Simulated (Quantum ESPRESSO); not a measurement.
A run of Quantum ESPRESSO 7.5 is set up as follows.

Contents of pw.in:

```
&CONTROL
  calculation = 'scf'
  prefix = 'pwscf'
  outdir = './tmp'
  pseudo_dir = './pseudo'
  tprnfor = .true.
  tstress = .true.
  disk_io = 'low'
/
&SYSTEM
  ibrav = 0
  nat = 2
  ntyp = 2
  ecutwfc = 104
  nbnd = 25
  occupations = 'smearing'
  smearing = 'fd'
  degauss = 0.00367493
/
&ELECTRONS
  conv_thr = 4d-10
  electron_maxstep = 120
  mixing_beta = 0.5
/
ATOMIC_SPECIES
Mg    24.3050 Mg.upf
Se    78.9710 Se.upf
CELL_PARAMETERS angstrom
   4.4902595100    0.0000000000    0.0000000000
  -2.2451297500    3.8886788000    0.0000000000
   0.0000000000    0.0000000000    2.7588116000
ATOMIC_POSITIONS angstrom
Mg     0.0000000000    0.0000000000    0.0000000000
Se     2.2451297791    1.2962262537    1.3794058000
K_POINTS automatic
7 7 10 0 0 0
```

File bands.in:

```
&CONTROL
  calculation = 'bands'
  prefix = 'pwscf'
  outdir = './tmp'
  pseudo_dir = './pseudo'
  disk_io = 'low'
  verbosity = 'high'
/
&SYSTEM
  ibrav = 0
  nat = 2
  ntyp = 2
  ecutwfc = 104
  nbnd = 25
  occupations = 'smearing'
  smearing = 'fd'
  degauss = 0.00367493
/
&ELECTRONS
  conv_thr = 1d-08
  electron_maxstep = 120
  mixing_beta = 0.5
  diago_full_acc = .true.
/
ATOMIC_SPECIES
Mg    24.3050 Mg.upf
Se    78.9710 Se.upf
CELL_PARAMETERS angstrom
   4.4902595100    0.0000000000    0.0000000000
  -2.2451297500    3.8886788000    0.0000000000
   0.0000000000    0.0000000000    2.7588116000
ATOMIC_POSITIONS angstrom
Mg     0.0000000000    0.0000000000    0.0000000000
Se     2.2451297791    1.2962262537    1.3794058000
K_POINTS crystal
60
 0.0000000000  0.0000000000  0.0000000000 1
 0.1000000000  0.0000000000  0.0000000000 1
 0.2000000000  0.0000000000  0.0000000000 1
 0.3000000000  0.0000000000  0.0000000000 1
 0.4000000000  0.0000000000  0.0000000000 1
 0.5000000000  0.0000000000  0.0000000000 1
 0.4444444444  0.1111111111  0.0000000000 1
 0.3888888889  0.2222222222  0.0000000000 1
 0.3333333333  0.3333333333  0.0000000000 1
 0.2777777778  0.2777777778  0.0000000000 1
 0.2222222222  0.2222222222  0.0000000000 1
 0.1666666667  0.1666666667  0.0000000000 1
 0.1111111111  0.1111111111  0.0000000000 1
 0.0555555556  0.0555555556  0.0000000000 1
 0.0000000000  0.0000000000  0.0000000000 1
 0.0000000000  0.0000000000  0.0625000000 1
 0.0000000000  0.0000000000  0.1250000000 1
 0.0000000000  0.0000000000  0.1875000000 1
 0.0000000000  0.0000000000  0.2500000000 1
 0.0000000000  0.0000000000  0.3125000000 1
 0.0000000000  0.0000000000  0.3750000000 1
 0.0000000000  0.0000000000  0.4375000000 1
 0.0000000000  0.0000000000  0.5000000000 1
 0.0833333333  0.0000000000  0.5000000000 1
 0.1666666667  0.0000000000  0.5000000000 1
 0.2500000000  0.0000000000  0.5000000000 1
 0.3333333333  0.0000000000  0.5000000000 1
 0.4166666667  0.0000000000  0.5000000000 1
 0.5000000000  0.0000000000  0.5000000000 1
 0.4444444444  0.1111111111  0.5000000000 1
 0.3888888889  0.2222222222  0.5000000000 1
 0.3333333333  0.3333333333  0.5000000000 1
 0.2857142857  0.2857142857  0.5000000000 1
 0.2380952381  0.2380952381  0.5000000000 1
 0.1904761905  0.1904761905  0.5000000000 1
 0.1428571429  0.1428571429  0.5000000000 1
 0.0952380952  0.0952380952  0.5000000000 1
 0.0476190476  0.0476190476  0.5000000000 1
 0.0000000000  0.0000000000  0.5000000000 1
 0.5000000000  0.0000000000  0.5000000000 1
 0.5000000000  0.0000000000  0.4500000000 1
 0.5000000000  0.0000000000  0.4000000000 1
 0.5000000000  0.0000000000  0.3500000000 1
 0.5000000000  0.0000000000  0.3000000000 1
 0.5000000000  0.0000000000  0.2500000000 1
 0.5000000000  0.0000000000  0.2000000000 1
 0.5000000000  0.0000000000  0.1500000000 1
 0.5000000000  0.0000000000  0.1000000000 1
 0.5000000000  0.0000000000  0.0500000000 1
 0.5000000000  0.0000000000  0.0000000000 1
 0.3333333333  0.3333333333  0.0000000000 1
 0.3333333333  0.3333333333  0.0555555556 1
 0.3333333333  0.3333333333  0.1111111111 1
 0.3333333333  0.3333333333  0.1666666667 1
 0.3333333333  0.3333333333  0.2222222222 1
 0.3333333333  0.3333333333  0.2777777778 1
 0.3333333333  0.3333333333  0.3333333333 1
 0.3333333333  0.3333333333  0.3888888889 1
 0.3333333333  0.3333333333  0.4444444444 1
 0.3333333333  0.3333333333  0.5000000000 1
```

Potentials or basis: PseudoDojo 0.5 SR PBE stringent.

The run is started by

```sh
$ OMP_NUM_THREADS=1 pw.x -in pw.in > pw.out
$ OMP_NUM_THREADS=1 pw.x -in bands.in > bands.out
```

(1) Estimate the band gap on the k mesh.

(2) What does it give for the pressure?

## Answers

(1) none (metal or under the smearing width).

(2) 3.0 GPa.

Run time: the PBE band structure behind this (2 atoms in its input) took 2.1 min of wall time on one thread of Arm Neoverse V2. The host was shared, so the time is rough.
